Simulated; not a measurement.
# 64-atom supercell of rocksalt AgBr

Aim: the perfect cell at several levels of theory (PBEsol, HSE06 and r²SCAN), as the reference that defects and stacks are counted from.

Program: an electronic-structure code, PAW, plane waves. These are calculated values, not measurements.

**Experimental background.**

From a printed reference work, monograph, for a bulk crystal of Br32Ag32: band gap 2.6845 eV (an exciton energy, a little under the gap).

How close the calculation comes is told below.

## 1. The system as built

64 atoms (32 Br, 32 Ag); a = 11.350 Å, b = 11.350 Å, c = 11.350 Å, α = 90.00°, β = 90.00°, γ = 90.00°.

Plan of the steps: (2) PBEsol single point at the Γ point alone, on 7 threads of Arm Neoverse-V2; (3) HSE06 single point at the Γ point alone, on 7 threads of Arm Neoverse-V2; (4) r²SCAN single point at the Γ point alone, on 7 threads of Arm Neoverse-V2.

## 2. PBEsol on the given atoms

The input, in.yaml:

```yaml
crystal:
  lattice:
    - [11.349668, 0.000000, 0.000000]
    - [0.000000, 11.349668, 0.000000]
    - [0.000000, 0.000000, 11.349668]
  atoms:
    - { symbol: Br, position: [0.250000, 0.000000, 0.000000] }
    - { symbol: Br, position: [0.250000, 0.000000, 0.500000] }
    - { symbol: Br, position: [0.250000, 0.500000, 0.000000] }
    - { symbol: Br, position: [0.250000, 0.500000, 0.500000] }
    - { symbol: Br, position: [0.750000, 0.000000, 0.000000] }
    - { symbol: Br, position: [0.750000, 0.000000, 0.500000] }
    - { symbol: Br, position: [0.750000, 0.500000, 0.000000] }
    - { symbol: Br, position: [0.750000, 0.500000, 0.500000] }
    - { symbol: Br, position: [0.000000, 0.250000, 0.000000] }
    - { symbol: Br, position: [0.000000, 0.250000, 0.500000] }
    - { symbol: Br, position: [0.000000, 0.750000, 0.000000] }
    - { symbol: Br, position: [0.000000, 0.750000, 0.500000] }
    - { symbol: Br, position: [0.500000, 0.250000, 0.000000] }
    - { symbol: Br, position: [0.500000, 0.250000, 0.500000] }
    - { symbol: Br, position: [0.500000, 0.750000, 0.000000] }
    - { symbol: Br, position: [0.500000, 0.750000, 0.500000] }
    - { symbol: Br, position: [0.000000, 0.000000, 0.250000] }
    - { symbol: Br, position: [0.000000, 0.000000, 0.750000] }
    - { symbol: Br, position: [0.000000, 0.500000, 0.250000] }
    - { symbol: Br, position: [0.000000, 0.500000, 0.750000] }
    - { symbol: Br, position: [0.500000, 0.000000, 0.250000] }
    - { symbol: Br, position: [0.500000, 0.000000, 0.750000] }
    - { symbol: Br, position: [0.500000, 0.500000, 0.250000] }
    - { symbol: Br, position: [0.500000, 0.500000, 0.750000] }
    - { symbol: Br, position: [0.250000, 0.250000, 0.250000] }
    - { symbol: Br, position: [0.250000, 0.250000, 0.750000] }
    - { symbol: Br, position: [0.250000, 0.750000, 0.250000] }
    - { symbol: Br, position: [0.250000, 0.750000, 0.750000] }
    - { symbol: Br, position: [0.750000, 0.250000, 0.250000] }
    - { symbol: Br, position: [0.750000, 0.250000, 0.750000] }
    - { symbol: Br, position: [0.750000, 0.750000, 0.250000] }
    - { symbol: Br, position: [0.750000, 0.750000, 0.750000] }
    - { symbol: Ag, position: [0.000000, 0.000000, 0.000000] }
    - { symbol: Ag, position: [0.000000, 0.000000, 0.500000] }
    - { symbol: Ag, position: [0.000000, 0.500000, 0.000000] }
    - { symbol: Ag, position: [0.000000, 0.500000, 0.500000] }
    - { symbol: Ag, position: [0.500000, 0.000000, 0.000000] }
    - { symbol: Ag, position: [0.500000, 0.000000, 0.500000] }
    - { symbol: Ag, position: [0.500000, 0.500000, 0.000000] }
    - { symbol: Ag, position: [0.500000, 0.500000, 0.500000] }
    - { symbol: Ag, position: [0.250000, 0.250000, 0.000000] }
    - { symbol: Ag, position: [0.250000, 0.250000, 0.500000] }
    - { symbol: Ag, position: [0.250000, 0.750000, 0.000000] }
    - { symbol: Ag, position: [0.250000, 0.750000, 0.500000] }
    - { symbol: Ag, position: [0.750000, 0.250000, 0.000000] }
    - { symbol: Ag, position: [0.750000, 0.250000, 0.500000] }
    - { symbol: Ag, position: [0.750000, 0.750000, 0.000000] }
    - { symbol: Ag, position: [0.750000, 0.750000, 0.500000] }
    - { symbol: Ag, position: [0.250000, 0.000000, 0.250000] }
    - { symbol: Ag, position: [0.250000, 0.000000, 0.750000] }
    - { symbol: Ag, position: [0.250000, 0.500000, 0.250000] }
    - { symbol: Ag, position: [0.250000, 0.500000, 0.750000] }
    - { symbol: Ag, position: [0.750000, 0.000000, 0.250000] }
    - { symbol: Ag, position: [0.750000, 0.000000, 0.750000] }
    - { symbol: Ag, position: [0.750000, 0.500000, 0.250000] }
    - { symbol: Ag, position: [0.750000, 0.500000, 0.750000] }
    - { symbol: Ag, position: [0.000000, 0.250000, 0.250000] }
    - { symbol: Ag, position: [0.000000, 0.250000, 0.750000] }
    - { symbol: Ag, position: [0.000000, 0.750000, 0.250000] }
    - { symbol: Ag, position: [0.000000, 0.750000, 0.750000] }
    - { symbol: Ag, position: [0.500000, 0.250000, 0.250000] }
    - { symbol: Ag, position: [0.500000, 0.250000, 0.750000] }
    - { symbol: Ag, position: [0.500000, 0.750000, 0.250000] }
    - { symbol: Ag, position: [0.500000, 0.750000, 0.750000] }
kpoints:
  mp_grid: { grid: [1, 1, 1] }
hamiltonian:
  xc: pbesol
scf:
  occupations: { method: fermi_dirac, width: 0.01 }
output:
  forces: true
  eigenvalues: true
  stress: true
  populations: true
  eigenstates: { kpoints: [[0, 0, 0]], e_range: [-6.0, 6.0], localisation: true }
```

Started as:

```
$ dft run in.yaml --threads 7 --pin off --max-ram 13300MiB --runs-dir r --events-out ev --progress --plain
```

The log of this run was not kept. Its report gave:

| item | value |
| --- | --- |
| plane waves | 28425 |
| k points | 1 |
| bands | 500 |
| electrons | 832 |
| SCF iterations | 7 |
| free energy (eV) | -328295.2701 |
| E at zero smearing (eV) | -328295.2701 |
| Fermi energy (eV) | 8.948 |
| largest force (eV/Å) | 0.000 on atom 1 |
| pressure (GPa) | 0.70 |

Wall time 26 s (7 threads of Arm Neoverse-V2, shared host); peak memory 3.8 GiB.

Top filled level 8.693 eV, lowest empty level 9.183 eV: 0.49 eV apart at the Γ point alone.

The states next to the gap (eigenstates.tsv), from the top filled level:

| level (eV) | spin | filling | atoms sharing it | main element | its share | largest atom |
| --- | --- | --- | --- | --- | --- | --- |
| 0.00 | both | 2.00 | 38.4 | Br | 0.53 | – |
| 0.00 | both | 2.00 | 45.3 | Br | 0.53 | – |
| 0.00 | both | 2.00 | 45.5 | Br | 0.53 | – |
| 0.00 | both | 2.00 | 46.6 | Br | 0.53 | – |
| 0.00 | both | 2.00 | 49.7 | Br | 0.53 | – |
| 0.00 | both | 2.00 | 50.1 | Br | 0.53 | – |
| 0.00 | both | 2.00 | 58.8 | Br | 0.53 | – |
| 0.00 | both | 2.00 | 60.9 | Br | 0.53 | – |

## 3. HSE06 single point

Changes to in.yaml since step 2:

```diff
@@ -73,3 +73,3 @@
 hamiltonian:
-  xc: pbesol
+  xc: hse06
 scf:
@@ -79,3 +79,2 @@
   eigenvalues: true
-  stress: true
   populations: true
```

Started as:

```
$ dft run in.yaml --threads 7 --pin off --max-ram 13300MiB --runs-dir r --events-out ev --progress --plain
```

Only the run's report was kept, not its log:

| item | value |
| --- | --- |
| plane waves | 28425 |
| k points | 1 |
| bands | 500 |
| electrons | 832 |
| SCF iterations | 15 |
| outer exchange loops | 2 |
| free energy (eV) | -332149.7529 |
| E at zero smearing (eV) | -332149.7529 |
| Fermi energy (eV) | 8.926 |
| largest force (eV/Å) | 0.000 on atom 1 |

Wall time 18 min (7 threads of Arm Neoverse-V2, shared host); peak memory 9.3 GiB.

Spacing of the frontier levels at the Γ point alone: 2.02 eV (7.907 to 9.925 eV).

Frontier states and how far they spread:

| level (eV) | spin | filling | atoms sharing it | main element | its share | largest atom |
| --- | --- | --- | --- | --- | --- | --- |
| 0.00 | both | 2.00 | 48.5 | Br | 0.59 | – |
| 0.00 | both | 2.00 | 48.7 | Br | 0.59 | – |
| 0.00 | both | 2.00 | 49.2 | Br | 0.59 | – |
| 0.00 | both | 2.00 | 49.5 | Br | 0.59 | – |
| 0.00 | both | 2.00 | 50.7 | Br | 0.59 | – |
| 0.00 | both | 2.00 | 51.6 | Br | 0.59 | – |
| 0.00 | both | 2.00 | 57.5 | Br | 0.59 | – |
| 0.00 | both | 2.00 | 59.1 | Br | 0.59 | – |

## 4. r²SCAN single point

Changes to in.yaml since step 3:

```diff
@@ -73,3 +73,3 @@
 hamiltonian:
-  xc: hse06
+  xc: r2scan
 scf:
```

Started as:

```
$ dft run in.yaml --threads 7 --pin off --max-ram 13300MiB --runs-dir r --events-out ev --progress --plain
```

From the report of the run (the log itself wasn't saved):

| item | value |
| --- | --- |
| plane waves | 37193 |
| k points | 1 |
| bands | 500 |
| electrons | 832 |
| SCF iterations | 7 |
| free energy (eV) | -332725.6276 |
| E at zero smearing (eV) | -332725.6276 |
| Fermi energy (eV) | 9.146 |
| largest force (eV/Å) | 0.000 on atom 1 |

Run time: 36 s. Hardware: 7 threads of Arm Neoverse-V2, shared host; peak memory 6.4 GiB.

Spacing of the frontier levels at the Γ point alone: 1.29 eV (8.489 to 9.781 eV).

The states next to the gap (eigenstates.tsv), from the top filled level:

| level (eV) | spin | filling | atoms sharing it | main element | its share | largest atom |
| --- | --- | --- | --- | --- | --- | --- |
| 0.00 | both | 2.00 | 40.8 | Br | 0.52 | – |
| 0.00 | both | 2.00 | 44.1 | Br | 0.52 | – |
| 0.00 | both | 2.00 | 45.2 | Br | 0.52 | – |
| 0.00 | both | 2.00 | 45.9 | Br | 0.52 | – |
| 0.00 | both | 2.00 | 48.7 | Br | 0.52 | – |
| 0.00 | both | 2.00 | 50.5 | Br | 0.52 | – |
| 0.00 | both | 2.00 | 53.3 | Br | 0.52 | – |
| 1.29 | both | 0.00 | 59.5 | Ag | 0.64 | – |

## 5. What came out

```
 level                    time  top filled to lowest empty (eV)  energy (eV/atom)  pressure (GPa)
PBEsol    26 s (7 CPU threads)                             0.49        -5129.6136            0.70
 HSE06  18 min (7 CPU threads)                             2.02        -5189.8399               -
r²SCAN    36 s (7 CPU threads)                             1.29        -5198.8379               -
```

**In words.** At the same k points, PBEsol gives a spacing 1.53 eV smaller and r²SCAN gives a spacing 0.73 eV smaller than the 2.02 eV of HSE06. Measured gap of Br32Ag32: 2.6845 eV (an exciton energy, a little under the gap; a printed reference work, monograph). PBEsol gives 0.49 eV (-81.7 %). So large a miss can be the level of theory's own, or it may mean another phase, state or a wrong row. Other levels miss it by -25 % (HSE06), -52 % (r²SCAN). The calculated gaps hold no lattice vibrations or excitons. The HSE06 single point took about 43 times as long as the PBEsol one on the same kind of device. No spin–orbit coupling is included; with elements this heavy it would shift the edges. With one k point the spacing samples only the states that fold onto it, so it can exceed the gap over the zone.
